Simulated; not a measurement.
# ThH2 (I4/mmm): how the settings move a single-point run

Question: which choices in the input matter for ThH2 (I4/mmm)?

Program: an electronic-structure code. Level of theory: reference: DFT PBE, scalar-relativistic, plane waves, PAW. These are calculated values, not measurements.

## (1) The starting structure

The structure is tetragonal, space group I4/mmm (No. 139). The conventional cell has a = 4.100 Å, b = 4.100 Å, c = 5.030 Å, α = 90.00°, β = 90.00°, γ = 90.00°. Around Th (site symmetry 4/mmm) lie 8 H at 2.40 Å. H (site symmetry -4m2) is surrounded by 4 Th at 2.40 Å.

Structure file:

```cif
data_structure
_symmetry_space_group_name_H-M 'P 1'
_symmetry_Int_Tables_number 1
_cell_length_a 3.8380
_cell_length_b 3.8380
_cell_length_c 3.8380
_cell_angle_alpha 115.430
_cell_angle_beta 115.430
_cell_angle_gamma 98.117
_cell_volume 42.28
loop_
_atom_site_label
_atom_site_type_symbol
_atom_site_fract_x
_atom_site_fract_y
_atom_site_fract_z
_atom_site_occupancy
Th1 Th 0.00000 0.00000 0.00000 1
H1 H 0.75000 0.25000 0.50000 1
H2 H 0.25000 0.75000 0.50000 1
```

## (2) Baseline

Input file input.yaml:

```yaml
crystal:
  lattice:
    - [-2.0500008082, 2.0500008082, 2.5150009914]
    - [2.0500008082, -2.0500008082, 2.5150009914]
    - [2.0500008082, 2.0500008082, -2.5150009914]
  atoms:
    - { symbol: Th, position: [0.0, 0.0, 0.0] }
    - { symbol: H, position: [0.75, 0.25, 0.5] }
    - { symbol: H, position: [0.25, 0.75, 0.5] }
basis:
  ecutwfc: 420
  ecutrho_ratio: 4
kpoints:
  mp_grid: { grid: [8, 8, 8] }
hamiltonian:
  xc: pbe
scf:
  occupations: { method: gaussian, width: 0.05 }
output:
  forces: true
  stress: true
  eigenvalues: true
```

Started as:

```bash
$ dft run input.yaml --threads 4 --pin off --max-ram 6144MiB --backend cpu --events-out ev --progress --plain --runs-dir out
```

From the output:

```text
[...]
Basis set: ecut = 420 eV, 845 PW (Γ), exchange–correlation on 54×54×54 points (8 copies of the dense FFT grid, shifted against one another)
[...]
k-points: 59 of 512
[...]
SCF iter   1: F=—  HF=-13266.840911 eV  |F-HF|=—  |Δ(HF+E_count)|=         —  Δρ=3.20e-3  dr2=1.87e-3  ethr=1.77e-3  ⟨swp⟩=4.0  Hψ=3155  notcnv=0
preconditioner: auto → Kerker (q_TF=auto, 2.269 Å⁻¹)  [metal: Δε(μ)=0.037 eV  Ē_g=12.030 eV  σ=0.050 eV  W_gap=0.40  n_scr=12 (ndim 8)  ℏωp=19.8 eV  f_vac=0.000  D(μ)=1.52/eV (n_scr^D=14)]
SCF iter   2: F=—  HF=-13266.841959 eV  |F-HF|=—  |Δ(HF+E_count)|=   1.05e-3  Δρ=1.84e-3  dr2=6.95e-4  ethr=1.33e-5  ⟨swp⟩=2.8  Hψ=1554  notcnv=0
[...]
SCF iter   5: F=-13266.842235 eV  HF=-13266.842235 eV  |F-HF|=2.65e-8  |Δ(HF+E_count)|=   1.02e-7  Δρ=1.44e-5  dr2=5.50e-8  ethr=7.30e-9  ⟨swp⟩=2.4  Hψ=1070  notcnv=0
SCF iter   6: F=-13266.842235 eV  HF=-13266.842235 eV  |F-HF|=1.09e-10  |Δ(HF+E_count)|=   3.14e-8  Δρ=2.54e-6  dr2=2.67e-9  ethr=3.93e-10  ⟨swp⟩=2.8  Hψ=2382  notcnv=0
[...]
SCF converged after 6 iterations
Free energy (F): -13266.842235 eV
[...]
E sigma→0 (E₀):  -13266.841282 eV
[...]
Fermi energy:    12.485052 eV
[...]
  P = ⅓ Tr σ = -3.3238 GPa (-33.238 kbar)
[...]
```

Wall time 0.65 s (4 threads of Arm Neoverse V1, shared host); peak memory 0.33 GiB.

## (3) Variant: ecutwfc 700 eV

Edit input.yaml of step 2 so:

```diff
@@ -10,3 +10,3 @@
 basis:
-  ecutwfc: 420
+  ecutwfc: "700 eV"
   ecutrho_ratio: 4
@@ -21,2 +21 @@
   stress: true
-  eigenvalues: true
```

Started as:

```bash
$ dft run input.yaml --threads 4 --pin off --max-ram 6144MiB --backend cpu --events-out ev --progress --plain --runs-dir out
```

Standard output, cut to the lines that bear on the results:

```text
Warning: RAYON_NUM_THREADS=4 ignored (pool sized by the plan → 4); use --threads N
[...]
Pseudopotentials: kind: paw
Pseudopotential: Th, paw, valence charge 12, recommended cutoff 420 eV (normal), Th.paw
Pseudopotential: H, paw, valence charge 1, recommended cutoff 420 eV (normal), H.paw
Functional definition: PBE
[...]
Crystal: 3 atoms, lattice volume = 42.277 Å³
Basis set: ecut = 700 eV, 1771 PW (Γ), exchange–correlation on 72×72×72 points (8 copies of the dense FFT grid, shifted against one another)
Bands: 11, of which v1, the nominal top of the filled ones, is band 7 counted from 1 (6 counted from 0)
Symmetry: 16 space group operations
Space group: I4/mmm (ITA 139), of the structure as read, at distance tolerance 3.5e-5 Å
k-points: 59 of 512
[...]
SCF iter   1: F=—  HF=-13266.845113 eV  |F-HF|=—  |Δ(HF+E_count)|=         —  Δρ=3.24e-3  dr2=1.85e-3  ethr=1.77e-3  ⟨swp⟩=4.0  Hψ=3267  notcnv=0
[...]
SCF iter   6: F=-13266.846687 eV  HF=-13266.846687 eV  |F-HF|=3.00e-10  |Δ(HF+E_count)|=   3.53e-8  Δρ=2.32e-6  dr2=2.11e-9  ethr=3.93e-10  ⟨swp⟩=3.0  Hψ=2566  notcnv=0
[...]
SCF converged after 6 iterations
Free energy (F): -13266.846687 eV
[...]
E sigma→0 (E₀):  -13266.845733 eV
Entropy (-TS):   -0.001909 eV (-0.636 meV/atom)
Fermi energy:    12.484616 eV
[...]
--- Forces (eV/Å), atoms counted from 1 ---
  atom   1  Th    -0.00000000     0.00000000     0.00000000
  atom   2  H      0.00000000     0.00000000     0.00000000
  atom   3  H      0.00000000     0.00000000     0.00000000
[...]
--- Stress (GPa, compression-positive) ---
       -3.382173      -0.000000      -0.000000
       -0.000000      -3.382173       0.000000
        0.000000      -0.000000      -3.216369
  P = ⅓ Tr σ = -3.3269 GPa (-33.269 kbar)
```

Run time: 1.1 s. Hardware: 4 threads of Arm Neoverse V1, shared host; peak memory 0.4 GiB.

Changing the cutoff moves the energy by -1.5 meV/atom. The lower cutoff gives the higher energy, as a smaller basis usually does.

## (4) Variant: starting moments, xc_grid 1, spin_polarized true

Input file input.yaml:

```yaml
crystal:
  lattice:
    - [-2.0500008082, 2.0500008082, 2.5150009914]
    - [2.0500008082, -2.0500008082, 2.5150009914]
    - [2.0500008082, 2.0500008082, -2.5150009914]
  atoms:
    - { symbol: Th, position: [0.0, 0.0, 0.0], spin: -1.0 }
    - { symbol: H, position: [0.75, 0.25, 0.5], spin: -2.0 }
    - { symbol: H, position: [0.25, 0.75, 0.5], spin: -4.0 }
basis:
  ecutwfc: 420
  ecutrho_ratio: 4
  xc_grid: 1
kpoints:
  mp_grid: { grid: [8, 8, 8] }
hamiltonian:
  xc: pbe
scf:
  occupations: { method: gaussian, width: 0.05 }
output:
  forces: true
  stress: true
magnetization:
  spin_polarized: true
```

Started as:

```bash
$ dft run input.yaml --threads 4 --pin off --max-ram 6144MiB --backend cpu --events-out ev --progress --plain --runs-dir out
```

Standard output, cut to the lines that bear on the results:

```text
Warning: where an SCF of this run starts from atoms to list the orders of its open shells, H (site 1, from 0) starts with -1.00 μB on its 1s shell, in the place of the -2.00 μB that the deck gives it: its open shells can hold no more by Hund's first rule. To start from spheres of the [...]
Warning: RAYON_NUM_THREADS=4 ignored (pool sized by the plan → 4); use --threads N
[...]
[... 4 set-up lines as earlier in the session ...]
[...]
Crystal: 3 atoms, lattice volume = 42.277 Å³
Basis set: ecut = 420 eV, 845 PW (Γ)
Bands: 15, of which v1, the nominal top of the filled ones, is band 7 counted from 1 (6 counted from 0)
Symmetry: 8 space group operations
Space group: I-4m2 (ITA 119), of the structure as read, at distance tolerance 3.5e-5 Å
Magnetic group: BNS 119.315 (UNI 975), of the structure as read, at distance tolerance 3.5e-5 Å
k-points: 59 of 512 (time reversal used)
[...]
Starting moments: Σ|m| = 7 μB on 3 of 3 sites
[...]
WARN: the starting moments were not kept: the SCF closed with an absolute magnetisation of 7.5e-7 μB, where they sum to 7 μB in size (3 sites). That is at most 0.1 of that sum. Measured as dr2_m measures the in/out step, that magnetisation stands 4.6e-14 eV from none, at or under the [...]
SCF converged after 12 iterations
Magnetization: -0.0000 μB (7.0000 up, 7.0000 down)
Absolute magnetization: 0.0000 μB (∫|ρ↑−ρ↓|, with the PAW one-centre terms)
Spin contamination: 0.0000 ħ² per cell (⟨S²⟩ above its minimum at these occupations)
Per-site moments (μB) at R_I (Å): [(-2.2967442773649472e-8, 0.9920441311711885), (-6.390894041789473e-8, 0.9920441311711885), (-6.39856415539157e-8, 0.9920441311711885)]
Free energy (F): -13266.842237 eV
[...]
E sigma→0 (E₀):  -13266.841283 eV
Entropy (-TS):   -0.001907 eV (-0.636 meV/atom)
Fermi energy:    12.485042 eV
[...]
--- Forces (eV/Å), atoms counted from 1 ---
  atom   1  Th    -0.00000000     0.00000000     0.00000000
  atom   2  H     -0.00000000    -0.00000000     0.00000000
  atom   3  H      0.00000000     0.00000000     0.00000000
[...]
--- Stress (GPa, compression-positive) ---
       -3.376993       0.000000       0.000000
        0.000000      -3.376993       0.000000
        0.000000       0.000000      -3.217165
  P = ⅓ Tr σ = -3.3237 GPa (-33.237 kbar)
```

It took 3.1 s on 4 threads of Arm Neoverse V1, shared host; peak memory 0.38 GiB.

With the changed numerical grids and spin polarisation the energy stays within 0.5 meV/atom: no moment survives, so both runs end on the same non-magnetic state.

## (5) Again, with hubbard.sites [{species: Th, l: f, u_eff: 1.0}], hubbard.double_counting amf, mixing.algorithm broyden, mixing.beta 0.3, mixing.ndim 16, dr2_threshold 1.0e-06

Edit input.yaml of step 2 so:

```diff
@@ -16,4 +16,7 @@
   xc: pbe
+  hubbard: { sites: [{ species: Th, l: f, u_eff: 1.0 }], double_counting: amf }
 scf:
   occupations: { method: gaussian, width: 0.05 }
+  mixing: { algorithm: broyden, beta: 0.3, ndim: 16 }
+  convergence: { dr2_threshold: 1.0e-06 }
 output:
@@ -21,2 +24 @@
   stress: true
-  eigenvalues: true
```

Started as:

```bash
$ dft run input.yaml --threads 4 --pin off --max-ram 6144MiB --backend cpu --events-out ev --progress --plain --runs-dir out
```

Standard output, cut to the lines that bear on the results:

```text
Warning: scf.convergence.dr2_threshold = 1e-6 eV is looser than this run's default, which is 1e-7 eV or tighter. The error in the forces grows as the threshold's square root, so leave the key out unless less accurate forces are enough
Warning: output.stress: scf.convergence.dr2_threshold = 1e-6 eV is looser than the 3e-10 eV advised for a printed stress (1e-10 eV for each atom of the cell: 3). What an SCF threshold leaves in a stress goes as its square root, and in the free energy as the threshold itself, and one [...]
Warning: RAYON_NUM_THREADS=4 ignored (pool sized by the plan → 4); use --threads N
Th: projections on atomic orbitals take those of the free atom [Xe 4f14 5d10] 5f0 6s2 6p6 6d2 7s2, of charge +0.00 (hamiltonian.pseudopotentials.projection_atoms); the dataset's partial waves leave at most 9.8e-5 of an orbital's norm unspanned inside its sphere
H: projections on atomic orbitals take those of the free atom 1s1, of charge +0.00 (hamiltonian.pseudopotentials.projection_atoms); the dataset's partial waves leave at most 1.2e-11 of an orbital's norm unspanned inside its sphere
[...]
[... 1 set-up line as earlier in the session ...]
[...]
k-points: 59 of 512
[...]
SCF iter   1: F=—  HF=-13267.549372 eV  |F-HF|=—  |Δ(HF+E_count)|=         —  Δρ=6.17e-2  dr2=1.86e0  ethr=3.10e-3  ⟨swp⟩=4.0  Hψ=3223  notcnv=0
[...]
SCF iter   8: F=-13266.846214 eV  HF=-13266.846214 eV  |F-HF|=8.61e-8  |Δ(HF+E_count)|=   2.46e-6  Δρ=1.39e-5  dr2=1.08e-7  ethr=7.14e-9  ⟨swp⟩=5.0  Hψ=2285  notcnv=0
[...]
SCF converged after 8 iterations
Stability not checked: this state was not tested for a lower state beside it, because the mixer in use, unlike msr1, does not test its closes by its own steps (another_mixer; see scf.mixing.algorithm and scf.lower_state_search)
Free energy (F): -13266.846214 eV
[...]
E sigma→0 (E₀):  -13266.845244 eV
Entropy (-TS):   -0.001941 eV (-0.647 meV/atom)
Fermi energy:    12.483915 eV
[...]
DFT+U double counting: amf (around mean field; hamiltonian.hubbard.double_counting)
--- Forces (eV/Å), atoms counted from 1 ---
  atom   1  Th     0.00000000     0.00000000     0.00000000
  atom   2  H     -0.00000000     0.00000000     0.00000000
  atom   3  H      0.00000000     0.00000000     0.00000000
[...]
--- Stress (GPa, compression-positive) ---
       -3.422153       0.000000      -0.000000
        0.000000      -3.422153       0.000000
       -0.000000       0.000000      -3.182723
  P = ⅓ Tr σ = -3.3423 GPa (-33.423 kbar)
Occupation matrices written to <dir>
```

It took 1.2 s on 4 threads of Arm Neoverse V1, shared host; peak memory 0.36 GiB.

Changing the Hubbard U, mixing and convergence setting moves the energy by -1.3 meV/atom. The U term adds an energy of its own, so the shift says nothing about which run is better. Cost: 8 SCF cycles against 6.

## (6) All runs together

| run | ending | energy change | pressure (GPa) | gap (eV) | force (eV/Å) | cycles | time |
| --- | --- | --- | --- | --- | --- | --- | --- |
| reference | converged | 0 | -3.3 | 0.00 | 0.00 | 6 | 0.65 s |
| 1: ecutwfc 700 eV | converged | -1.5 meV/atom | -3.3 | 0.00 | 0.00 | 6 | 1.1 s |
| 2: starting moments, xc_grid 1, spin_polarized true | converged | 0.0 meV/atom | -3.3 | 0.00 | 0.00 | 12 | 3.1 s |
| 3: hubbard.sites [{species: Th, l: f, u_eff: 1.0}], hubbard.double_counting amf, mixing.algorithm broyden, mixing.beta 0.3, mixing.ndim 16, dr2_threshold 1.0e-06 | converged | -1.3 meV/atom (with the U term) | -3.3 | 0.00 | 0.00 | 8 | 1.2 s |

Residual by cycle in the longest SCF loop of each run; runs are numbered as in the table. The quantity is the density residual dr2, in eV.

| cycle | reference | run 1 | run 2 | run 3 |
| --- | --- | --- | --- | --- |
| 1 | 0.00187 | 0.00185 | 1.3 | 1.86 |
| 2 | 6.9e-4 | 6.9e-4 | 0.59 | 0.983 |
| 3 | 3.0e-5 | 3.0e-5 | 0.213 | 0.0129 |
| 4 | 1.0e-6 | 1.2e-6 | 0.00289 | 0.00506 |
| 5 | 5.5e-8 | 5.5e-8 | 0.0011 | 3.7e-5 |
| 6 | 2.7e-9 | 2.1e-9 | 1.3e-4 | 3.8e-5 |
| 7 | - | - | 1.2e-5 | 5.2e-6 |
| 8 | - | - | 2.2e-6 | 1.1e-7 |
| 9 | - | - | 1.2e-7 | - |
| 10 | - | - | 5.3e-10 | - |
| 11 | - | - | 4.3e-11 | - |
| 12 | - | - | 2.0e-12 | - |

**Reading.** Among the runs that keep the physical model, «ecutwfc 700 eV» moves the energy most (-1.5 meV/atom) and «starting moments, xc_grid 1, spin_polarized true» least (0.0 meV/atom). Of the variants the dearest is «starting moments, xc_grid 1, spin_polarized true» (3.1 s), the cheapest «ecutwfc 700 eV» (1.1 s), on a shared host.
